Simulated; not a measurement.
Space group P-43m (No. 215). a = 6.302 Å, b = 6.302 Å, c = 6.302 Å, α = 90.00°, β = 90.00°, γ = 90.00°
```tsv
atom	site	symmetry	x	y	z
Cd	4e	.3m	0.7416	0.7416	0.2584
Te	1a	-43m	0.0000	0.0000	0.0000
Se	3c	-42.m	0.0000	0.5000	0.5000
```

Equation of state of this Cd4TeSe3 structure (not necessarily the ground state), with shape and atoms relaxed at each volume where symmetry leaves them free. The calculation used DFT PBE, scalar-relativistic, plane waves, PAW.

Settings: cutoff 420 eV, Γ-centred mesh 6×6×6 on the computed 8-atom cell, Gaussian smearing of 0.02 eV; no spin polarisation.

```json
{"V (Å³/atom)": "29.413", "E − E(largest V) (meV/atom)": "3.46", "P (GPa)": "3.00", "gap on mesh (eV)": "0.54"}
{"V (Å³/atom)": "30.352", "E − E(largest V) (meV/atom)": "-9.23", "P (GPa)": "1.38", "gap on mesh (eV)": "0.49"}
{"V (Å³/atom)": "31.290", "E − E(largest V) (meV/atom)": "-13.16", "P (GPa)": "0.00", "gap on mesh (eV)": "0.43"}
{"V (Å³/atom)": "32.229", "E − E(largest V) (meV/atom)": "-9.69", "P (GPa)": "-1.16", "gap on mesh (eV)": "0.36"}
{"V (Å³/atom)": "33.168", "E − E(largest V) (meV/atom)": "0.00", "P (GPa)": "-2.13", "gap on mesh (eV)": "0.31"}
```

**Question.** Fit a third-order Birch–Murnaghan equation, E = E0 + (9V0B0/16)·[(x − 1)³B0' + (x − 1)²(6 − 4x)] with x = (V0/V)^(2/3), to E(V).

**Answer.** V0 = 31.29 Å³/atom, B0 = 42 GPa, B0' = 4.7.

Spin-orbit coupling is left out, which matters for the bands of heavy elements.

The cell was found from a structure generator's guess, not taken from experiment.

One of the runs behind this, the PBE cell relaxation (8 atoms in its input), took 6 min on one thread of Intel Xeon at 2.5 GHz (Skylake/Cascade Lake), with a peak memory of 0.69 GiB. The command was `dft run input.yaml --threads 1 --pin off --max-ram 2560MiB --backend cpu --events-out ev --progress --plain --runs-dir out`. The host was shared, and the program was a development build.
